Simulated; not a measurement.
HfPt in the CsCl-type structure

Computed with an electronic-structure code (plane waves, PAW, 500 eV cutoff): r²SCAN, scalar-relativistic, no spin polarisation, Γ-centred 10×10×10 mesh, 0.05 eV Gaussian smearing; PAW files: the program's generated set soft_2.

```
Hf Pt
1.0
     3.31302    0.00000    0.00000
     0.00000    3.31302    0.00000
     0.00000    0.00000    3.31302
Hf Pt
1 1
Cartesian
  0.0000 0.0000 0.0000
  1.6565 1.6565 1.6565
```

The start was a prototype's sites filled with these elements; the Crystallography Open Database holds the compound in this structure.

The cell has space group Pm-3m (read at 0.01 Å). In it the stress is 0.00, 0.00, 0.00, 0.00, 0.00, 0.00 GPa and the largest force component 0.000 eV/Å. Each change below starts from this cell, without further relaxation. Stress is in GPa, positive in compression, in the order xx, yy, zz, yz, xz, xy; energies are counted from the cell above and are free energies with the smearing's entropy, which match forces and stress in a metal.

Question: What happens when atom 2 (Pt) is moved by 0.08 Å along z?

Answer: The energy changes by 11.0 meV per cell, and the force on it along the shift is -0.277 eV/Å (−F/u = 3.46 eV/Å²). Stress: 0.44, 0.44, 0.26, 0.00, 0.00, 0.00.
```tsv
atom	Fx (eV/Å)	Fy	Fz
Hf1	0.000	0.000	0.277
Pt2	0.000	0.000	-0.277
```
In a harmonic crystal the energy would rise by −½F·u = ½ × 3.46 × 0.08² eV = 11.1 meV, which matches.

Question: A single strain component, atoms carried along, gave the stress 0.22, 0.22, 0.09, 0.00, 0.00, -1.46. Which component, and about how large?

Answer: An engineering strain of 3 % in xy; the energy changes by 5.4 meV per cell.

Question: All atoms and the cell are disturbed at random:
```xyz
2
Lattice="3.3015 -0.0193 -0.0187 -0.0193 3.3372 0.0043 -0.0187 0.0043 3.2821" Properties=species:S:1:pos:R:3 pbc="T T T"
Hf    0.0940    0.1007   -0.1321
Pt    1.5378    1.5604    1.7660
```
Give the energy change, the stress and the forces.

Answer: 318.4 meV per cell; stress 10.97, 10.62, 10.63, -4.66, -3.76, 4.23 GPa.
```
atom  Fx (eV/Å)      Fy      Fz
 Hf1     -0.953  -1.072   1.159
 Pt2      0.953   1.072  -1.159
```

For elements this heavy, spin–orbit coupling would shift levels and gaps; it isn't included here. The relaxed cell is 8 % larger in volume than the cell of this structure in the Crystallography Open Database (16.85 Å³/atom, 1964).

Run times: 4 timed runs behind this (r2SCAN single point; inputs of 2 atoms) took 14 to 55 s of wall time each, on 2 threads of Arm Neoverse V1. Launch command: `dft run input.yaml --threads 2 --pin off --max-ram 2662MiB --backend cpu --events-out ev --progress --plain --runs-dir out`. The hosts were shared, and the program was a development build.
